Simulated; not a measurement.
BaSrO2, ordered on the rocksalt lattice (R-3m) with 4 atoms a cell, relaxed with r2SCAN in a plane-wave code. The symmetry is R-3m (No. 166, trigonal); conventional cell a = 3.776 Å, c = 18.620 Å, 19.16 Å³ an atom. Sr is surrounded by 6 O at 2.62 Å; Ba is surrounded by 6 O at 2.73 Å; O is surrounded by 3 Sr at 2.62 Å and 3 Ba at 2.73 Å.

The axes x, y and z are those of this cell:
```yaml
crystal:
  lattice:
    - [1.88792, 1.08999, 6.20667]
    - [-1.88792, 1.08999, 6.20667]
    - [0.00000, -2.17998, 6.20667]
  atoms:
    - { symbol: Sr, position: [0.00000, 0.00000, 0.00000] }
    - { symbol: Ba, position: [0.50000, 0.50000, 0.50000] }
    - { symbol: O, position: [0.25518, 0.25518, 0.25518] }
    - { symbol: O, position: [0.74482, 0.74482, 0.74482] }
```

Unstrained: With PBE the gap is 2.646 eV and direct, at F. With r2SCAN the gap is 3.031 eV and direct, at F. The HSE06 gap is direct at F: 4.000 eV. Meshes: PBE 8×8×8, r2SCAN 8×8×8, HSE06 6×6×6. Strains are changes of length per length. After each strain the atoms were relaxed again with r2SCAN in this cell and within any symmetry left, so distortions that break it or need a larger cell weren't tested; points keep the names that they have in the unstrained zone. All values are calculated for a non-magnetic cell, which may be hypothetical.

**Question.** Estimate what biaxial +2.45 % in x and y, z held does to the gap.

**Answer.** PBE: the gap goes from 2.646 to 2.715 eV (+0.069 eV). r2SCAN: the gap goes from 3.031 to 3.101 eV (+0.069 eV). HSE06: the gap goes from 4.000 to 4.063 eV (+0.063 eV). The r2SCAN energy rises by 13.1 meV an atom.

The runs are scalar-relativistic, without spin-orbit coupling.

Wall times with 4 atoms in the input: PBE single point, 2.6 s on 4 threads; PBE band structure, 6 s on 2 threads; r2SCAN single point (2 runs), 6.5 to 11 s each on 2 to 4 threads; PBE relaxation, 30 s on 2 threads; r2SCAN relaxation, 38 s on 2 threads; HSE06 single point (2 runs), 2.1 to 4.6 min each on 2 to 4 threads. They ran on Arm Neoverse V1 or Arm Neoverse V2. This isn't a like-for-like benchmark. The hosts were shared, and the program was a development build.
